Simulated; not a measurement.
Reactions of GeH4OS, SMILES `[OH][GeH2][SH]`.

Program: an electronic-structure code. Geometries: PBE0-D4/def2-TZVP. ΔE: electronic, gas phase. CCSD(T)/CBS adds triple-zeta CCSD(T) − MP2 to the extrapolated MP2 energy (def2 sets, frozen cores). This one scheme is used for every species. DFT in def2-TZVPP. Elements past krypton have def2 core potentials. For Ge, Se, Sn outer-core shells are correlated without core-valence functions, which leaves a few kJ/mol of doubt a bond. Scalar relativity is left out up to krypton. One conformer a species, not always the lowest.

| reaction | CCSD(T)/CBS(def2) (kJ/mol) |
| --- | --- |
| `[OH][GeH2][SH]` + `SS` → `[OH][GeH2][S]S` + H₂S | -2 |
| `[OH][GeH2][SH]` + `C[SiH](O)O` → `C[SiH](O)[O][GeH2][OH]` + H₂S | ? |
| `[OH][GeH2][SH]` + `O[SiH2]B(F)F` → `O[SiH2][GeH2][SH]` + `OB(F)F` | ? |
| `[OH][GeH2][SH]` + `Fc1ccc[nH]1` → `[OH][GeH]([F])[SH]` + pyrrole | -167 |
| `[OH][GeH2][SH]` + `OCC(O)CF` → `[OH][GeH]([SH])[CH2]F` + `OCCO` | 8 |
| `[OH][GeH2][SH]` + `NCCN` → `N[CH2][GeH2][OH]` + `NCS` | 96 |
| `[OH][GeH2][SH]` + `N[SiH2][SnH3]` → `N[SiH2][GeH2][SH]` + `[OH][SnH3]` | ? |
| `[OH][GeH2][SH]` + `[NH2][Zn][CH2]F` → `F[CH2][GeH2][SH]` + `[NH2][Zn][OH]` | -16 |
| `[OH][GeH2][SH]` + `OCOB[SeH]` → `[OH][GeH]([SH])[SeH]` + `BOCO` | -2 |

Question: Fill in the missing values. (An estimate is asked.)

Answer: Computed: `[OH][GeH2][SH]` + `C[SiH](O)O` → `C[SiH](O)[O][GeH2][OH]` + H₂S: -7.9 kJ/mol; `[OH][GeH2][SH]` + `O[SiH2]B(F)F` → `O[SiH2][GeH2][SH]` + `OB(F)F`: -133.0 kJ/mol; `[OH][GeH2][SH]` + `N[SiH2][SnH3]` → `N[SiH2][GeH2][SH]` + `[OH][SnH3]`: +25.3 kJ/mol.

Largest T1 diagnostic: 0.017, for `[NH2][Zn][OH]`.

Wall times of runs on species here (3 to 14 atoms): PBE0-D4/def2-TZVPP single point (27 runs), 0.25 to 4.6 s each on 2 to 4 threads, plus one NVIDIA H100 GPU for 2 of the runs; PBE0-D4/def2-TZVP vibrational analysis (20 runs), 2.9 s to 3.2 min each on 2 to 4 threads. They ran on various AMD EPYC, Arm Neoverse and Intel Xeon processors (where recorded). Some hosts and some GPUs were shared with other jobs. The program was a development build.
